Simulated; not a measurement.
# HfS2: properties of a relaxed candidate, part 2 of 3

The task, for HfS2: repeat the electronic structure at other levels of theory and compute the optical spectrum.

unnamed code; DFT PBE, scalar-relativistic, plane waves, PAW. The steps go on from the part before.

## Step 3: Level of theory: HSE06

Input file input.yaml:

```yaml
crystal:
  lattice:
    - [3.6517557319, 0.0, 0.0]
    - [-1.8258778659, 3.1625132322, 0.0]
    - [0.0, 0.0, 29.873785]
  atoms:
    - { symbol: Hf, position: [0.0, 0.0, 0.3012673333] }
    - { symbol: S, position: [0.6666666667, 0.3333333333, 0.2528438333] }
    - { symbol: S, position: [0.3333333333, 0.6666666667, 0.3496908333] }
  periodic: [true, true, false]
basis:
  ecutwfc: 420
kpoints:
  mp_grid: { grid: [6, 6, 1] }
  band_path:
    path:
      - [0.0, 0.0, 0.0]
      - [0.5, 0.0, 0.0]
      - [0.33333333, 0.33333333, 0.0]
      - [0.0, 0.0, 0.0]
    npoints: 4
hamiltonian:
  xc: hse06
scf:
  occupations: { method: gaussian, width: 0.02 }
output:
  forces: true
  stress: true
  eigenvalues: true
  populations: true
  dos: { projected: true, de: 0.02 }
  bader: false
  write_density: true
  write_potential: true
  elf: true
  volumetric_format: npy
```

On the command line:

```sh
$ dft run input.yaml --threads 1 --pin off --max-ram 3072MiB --backend cpu --events-out ev --progress --plain --runs-dir out
```

What it wrote:

```text
Warning: output.stress: scf.convergence.dr2_threshold = 1e-7 eV (the SCF's general default) is looser than the 3e-10 eV advised for a printed stress (1e-10 eV for each atom of the cell: 3). What an SCF threshold leaves in a stress goes as its square root, and in the free energy as the threshold itself, and one threshold admits the most on a small cell: of the crystals measured, under no hybrid functional and no lock of the moments, on runs that ended without the residual-converged pass, on stresses that held no estimate of that error, the worst erred by over 100 MPa in a component at 1e-7 eV an atom and by under 5 at 1e-10. Set scf.convergence.dr2_threshold to 3e-10 eV or tighter. The threshold is an SCF's pass mark: one that does not reach it within its budget of iterations ends unconverged, or closes short of it on a stop that the run arms, and scf.convergence.dr2_threshold's page says what that costs each kind of run
Warning: output.stress: scf.exx.energy_threshold = 1e-6 eV is looser than the 3e-8 eV advised for a stress under a hybrid functional (1e-8 eV for each atom of the cell: 3). Every SCF of the exchange loop can meet its threshold on dr2 while the loop round them stops early: no threshold on dr2 bounds what that leaves in the stress. Set scf.exx.energy_threshold to 3e-8 eV or tighter. The threshold is the loop's pass mark: a loop that does not reach it within its budget of cycles ends unconverged, and scf.exx.energy_threshold's page has the law
Warning: RAYON_NUM_THREADS=1 ignored (pool sized by the plan → 1); use --threads N
Engine: dft, aarch64-unknown-linux-gnu
Pseudopotentials: kind: paw
Pseudopotential: Hf, paw, valence charge 26, recommended cutoff 420 eV (normal), Hf.paw
Pseudopotential: S, paw, valence charge 6, recommended cutoff 420 eV (normal), S.paw
Functional definition: HSE06
  parameter a = 0.25
  parameter omega = 0.11/bohr
  exchange = pbe_x - a*pbe_x_sr(omega) + a*exact_x_sr(omega)
  correlation = pbe_c
Crystal: 3 atoms, lattice volume = 345.004 Å³
Basis set: ecut = 420 eV, 6663 PW (Γ), exchange–correlation on 50×50×400 points (8 copies of the dense FFT grid, shifted against one another)
Bands: 23, of which v1, the nominal top of the filled ones, is band 19 counted from 1 (18 counted from 0)
Symmetry: 12 space group operations
Space group: P-3m1 (ITA 164), of the structure as read, at distance tolerance 7.0e-5 Å
k-points: 7 of 36
Non-local potential: Hf, projectors of the file, l = 0: 3, l = 1: 2, l = 2: 2, l = 3: 3
Non-local potential: S, projectors of the file, l = 0: 2, l = 1: 2, l = 2: 2
PAW form: soft (Blöchl's): semilocal exchange-correlation on the pseudo side does not see the compensation charge
PAW frozen core: Hf, regenerated for the run's functional, and the local potential with it (the file was generated under x = pbe(κ = 0.804, μ = 0.2195149727645171), c = pbe(β = 0.06672455060314922))
PAW frozen core: S, regenerated for the run's functional, and the local potential with it (the file was generated under x = pbe(κ = 0.804, μ = 0.2195149727645171), c = pbe(β = 0.06672455060314922))
PAW one-centre angular grid: Hf, 590 points (default); XC on 64 Gauss nodes
PAW one-centre angular grid: S, 110 points (default); XC on 64 Gauss nodes
Initial density: superposition of atomic densities (neutral atoms: chi_scale 0, normalization atom), corrected by the library's trained network
Initial wavefunctions: pseudopotential atomic-orbital guess
Functional: x = pbe(κ = 0.804, μ = 0.2195149727645171), c = pbe(β = 0.06672455060314922), warm-up for x = pbe(κ = 0.804, μ = 0.2195149727645171) + 0.25 (exact − pbe) at short range (hse, ω = 0.20786987370883472 Å⁻¹), c = pbe(β = 0.06672455060314922); HSE06 as pw.x's `hse` composes it (authors' and Libxc's form: `xc: wpbeh`)
SCF iter   1: F=—  HF=-17530.188787 eV  |F-HF|=—  |Δ(HF+E_count)|=         —  Δρ=8.77e-4  dr2=3.56e-3  ethr=1.77e-3  ⟨swp⟩=7.1  Hψ=703  notcnv=0
preconditioner: auto → none  [insulator: Δε(μ)=1.276 eV  Ē_g=11.720 eV  σ=0.020 eV  W_gap=1.00  n_scr=16 (ndim 8)  ℏωp=10.9 eV  f_vac=0.784  D(μ)=0.00/eV (n_scr^D=0)]
SCF iter   2: F=—  HF=-17530.192061 eV  |F-HF|=—  |Δ(HF+E_count)|=   3.27e-3  Δρ=5.15e-4  dr2=1.35e-3  ethr=9.37e-6  ⟨swp⟩=6.0  Hψ=664  notcnv=0  defer=7
SCF iter   3: F=—  HF=-17530.191866 eV  |F-HF|=—  |Δ(HF+E_count)|=   1.94e-4  Δρ=2.66e-4  dr2=1.98e-4  ethr=3.56e-6  ⟨swp⟩=4.0  Hψ=363  notcnv=0  defer=4
SCF iter   4: F=-17530.192307 eV  HF=-17530.192193 eV  |F-HF|=1.14e-4  |Δ(HF+E_count)|=   3.26e-4  Δρ=1.52e-4  dr2=1.05e-4  ethr=5.21e-7  ⟨swp⟩=4.4  Hψ=456  notcnv=0  defer=3
SCF 1 stopped early in 4 iterations: F = -17530.192307 eV  dr2 = 1.05e-4
Initial density: handed on by an earlier stage of this run
Initial wavefunctions: those handed on with the density
Functional: x = pbe(κ = 0.804, μ = 0.2195149727645171) + 0.25 (exact − pbe) at short range (hse, ω = 0.20786987370883472 Å⁻¹), c = pbe(β = 0.06672455060314922); HSE06 as pw.x's `hse` composes it (authors' and Libxc's form: `xc: wpbeh`)
Exchange kernel: α = 0.2500, screened, ω = 0.2079 Å⁻¹, Wigner–Seitz truncation, v(0) = 1046.4042 eV·Å³, q-mesh 6×6×1, nearest image of the exchange supercell L = 21.91 Å, pair-density grid 24×24×200, without the augmentation charges, whose exchange is taken in its separable form by FFT convolution over the k-point mesh (the finest that the files' search goes to), smooth part of the exact exchange by density-matrix convolution
Frozen-core exchange: fock
SCF iter   1: F=—  HF=-17531.922955 eV  |F-HF|=—  |Δ(HF+E_count)|=         —  Δρ=2.73e-3  dr2=4.80e-2  ethr=2.76e-6  ⟨swp⟩=12.6  Hψ=859  notcnv=0
preconditioner: auto → none  [insulator: Δε(μ)=2.212 eV  Ē_g=14.795 eV  σ=0.020 eV  W_gap=1.00  n_scr=16 (ndim 8)  ℏωp=10.9 eV  f_vac=0.784  D(μ)=0.00/eV (n_scr^D=0)]
SCF iter   2: F=—  HF=-17531.870549 eV  |F-HF|=—  |Δ(HF+E_count)|=   5.24e-2  Δρ=1.70e-3  dr2=1.91e-2  ethr=2.76e-6  ⟨swp⟩=5.7  Hψ=668  notcnv=0  defer=1
SCF iter   3: F=—  HF=-17531.866693 eV  |F-HF|=—  |Δ(HF+E_count)|=   3.86e-3  Δρ=7.64e-4  dr2=5.42e-3  ethr=2.76e-6  ⟨swp⟩=5.6  Hψ=557  notcnv=0
SCF iter   4: F=—  HF=-17531.881645 eV  |F-HF|=—  |Δ(HF+E_count)|=   1.50e-2  Δρ=5.77e-4  dr2=1.82e-3  ethr=2.76e-6  ⟨swp⟩=4.4  Hψ=568  notcnv=0  defer=1
SCF iter   5: F=—  HF=-17531.880737 eV  |F-HF|=—  |Δ(HF+E_count)|=   9.07e-4  Δρ=2.47e-4  dr2=2.28e-4  ethr=2.76e-6  ⟨swp⟩=3.4  Hψ=393  notcnv=0  defer=1
SCF iter   6: F=—  HF=-17531.880504 eV  |F-HF|=—  |Δ(HF+E_count)|=   2.34e-4  Δρ=8.74e-5  dr2=4.16e-5  ethr=3.50e-7  ⟨swp⟩=4.0  Hψ=437  notcnv=0
[... 3 lines left out ...]
eigensolver tolerance schedule: the retry pair's looser diagonalisation over-reported the residual by 0.15 of it (diagonalisation noise at 0.15 of the residual, at the tolerance the schedule requests for it); recorded, not acted on — ethr = c·dr2/N_el stays at c = 1.0e-1
SCF 2 stopped early in 8 iterations: F = -17531.880745 eV  dr2 = 1.04e-6
  Residual-converged pass: ⟨swp⟩=4.7  Hψ=480  notcnv=0  max |occ|·‖R‖ = 6.6e-6 eV (tolerance 6.7e-6 eV)  dr2=1.03e-6  dr2_onsite=1.22e-7  max |Δocc| = 0.0e0
hybrid outer 1: dexx = +1.647e-2 eV, tail = 1.16e-3 eV
Exchange kernel: α = 0.2500, screened, ω = 0.2079 Å⁻¹, Wigner–Seitz truncation, v(0) = 1046.4042 eV·Å³, q-mesh 6×6×1, nearest image of the exchange supercell L = 21.91 Å, pair-density grid 24×24×200, without the augmentation charges, whose exchange is taken in its separable form by FFT convolution over the k-point mesh (the finest that the files' search goes to), smooth part of the exact exchange by density-matrix convolution
Frozen-core exchange: fock
SCF iter   1: F=—  HF=-17531.880470 eV  |F-HF|=—  |Δ(HF+E_count)|=         —  Δρ=4.02e-5  dr2=8.99e-6  ethr=1.52e-5  ⟨swp⟩=3.4  Hψ=332  notcnv=0
preconditioner: auto → none  [insulator: Δε(μ)=2.147 eV  Ē_g=14.499 eV  σ=0.020 eV  W_gap=1.00  n_scr=16 (ndim 8)  ℏωp=10.9 eV  f_vac=0.784  D(μ)=0.00/eV (n_scr^D=0)]
SCF iter   2: F=—  HF=-17531.880469 eV  |F-HF|=—  |Δ(HF+E_count)|=   5.39e-7  Δρ=1.51e-5  dr2=1.17e-6  ethr=2.29e-8  ⟨swp⟩=4.1  Hψ=410  notcnv=0
SCF iter   3: F=—  HF=-17531.880469 eV  |F-HF|=—  |Δ(HF+E_count)|=   4.26e-8  Δρ=6.50e-6  dr2=5.79e-7  ethr=2.31e-9  ⟨swp⟩=4.1  Hψ=373  notcnv=0  defer=1
SCF iter   4: F=—  HF=-17531.880471 eV  |F-HF|=—  |Δ(HF+E_count)|=   1.62e-6  Δρ=2.95e-6  dr2=4.42e-8  ethr=1.10e-9  ⟨swp⟩=4.4  Hψ=470  notcnv=0  defer=1
SCF iter   5: F=—  HF=-17531.880471 eV  |F-HF|=—  |Δ(HF+E_count)|=   1.26e-8  Δρ=1.04e-6  dr2=1.43e-8  ethr=9.74e-11  ⟨swp⟩=3.9  Hψ=391  notcnv=0  defer=3
SCF iter   6: F=—  HF=-17531.880471 eV  |F-HF|=—  |Δ(HF+E_count)|=   6.86e-8  Δρ=1.60e-6  dr2=2.64e-8  ethr=9.92e-12  ⟨swp⟩=5.6  Hψ=577  notcnv=0  defer=2
SCF iter   7: F=—  HF=-17531.880471 eV  |F-HF|=—  |Δ(HF+E_count)|=   6.67e-9  Δρ=3.75e-7  dr2=1.98e-9  ethr=9.92e-12  ⟨swp⟩=4.1  Hψ=367  notcnv=0  defer=1
SCF iter   8: F=-17531.880471 eV  HF=-17531.880471 eV  |F-HF|=3.64e-11  |Δ(HF+E_count)|=  3.82e-10  Δρ=4.92e-8  dr2=1.69e-10  ethr=3.87e-12  ⟨swp⟩=3.4  Hψ=339  notcnv=0  defer=1
SCF 3 converged in 8 iterations: F = -17531.880471 eV  dr2 = 1.69e-10
  Residual-converged pass: ⟨swp⟩=4.9  Hψ=476  notcnv=0  max |occ|·‖R‖ = 5.3e-7 eV (tolerance 5.4e-7 eV)  dr2=1.66e-10  dr2_onsite=1.79e-13  max |Δocc| = 0.0e0
hybrid outer 2: dexx = +1.938e-6 eV, tail = 7.92e-8 eV, Δε = 6.01e-3 eV (about 2.01e-4 eV left of the loop's levels), ΔF = 1.63e-2 eV/Å (tail 2.58e-3)
Exchange kernel: α = 0.2500, screened, ω = 0.2079 Å⁻¹, Wigner–Seitz truncation, v(0) = 1046.4042 eV·Å³, q-mesh 6×6×1, nearest image of the exchange supercell L = 21.91 Å, pair-density grid 24×24×200, without the augmentation charges, whose exchange is taken in its separable form by FFT convolution over the k-point mesh (the finest that the files' search goes to), smooth part of the exact exchange by density-matrix convolution
Frozen-core exchange: fock
SCF iter   1: F=—  HF=-17531.880471 eV  |F-HF|=—  |Δ(HF+E_count)|=         —  Δρ=1.56e-6  dr2=5.43e-9  ethr=1.04e-9  ⟨swp⟩=9.6  Hψ=424  notcnv=1
preconditioner: auto → none  [insulator: Δε(μ)=2.149 eV  Ē_g=14.497 eV  σ=0.020 eV  W_gap=1.00  n_scr=16 (ndim 8)  ℏωp=10.9 eV  f_vac=0.784  D(μ)=0.00/eV (n_scr^D=0)]
SCF iter   2: F=-17531.880471 eV  HF=-17531.880471 eV  |F-HF|=1.01e-9  |Δ(HF+E_count)|=  2.47e-10  Δρ=4.33e-7  dr2=1.50e-9  ethr=1.22e-11  ⟨swp⟩=4.0  Hψ=424  notcnv=0
SCF 4 converged in 2 iterations: F = -17531.880471 eV  dr2 = 1.50e-9
  Residual-converged pass: ⟨swp⟩=4.4  Hψ=440  notcnv=0  max |occ|·‖R‖ = 8.8e-7 eV (tolerance 9.4e-7 eV)  dr2=1.49e-9  dr2_onsite=1.22e-10  max |Δocc| = 0.0e0
hybrid outer 3: dexx = +1.746e-9 eV, tail = 3.48e-9 eV, Δε = 9.65e-5 eV (about 2.86e-5 eV left of the loop's levels), ΔF = 5.65e-5 eV/Å (tail 4.35e-4)
NSCF: frozen V_eff on 13 k-points
```

Run time: 22 min. Hardware: 1 thread of Arm Neoverse V2, shared host.

Time ran out before the run ended; nothing from it is used below.

(Part 2 of 3 ends here.)
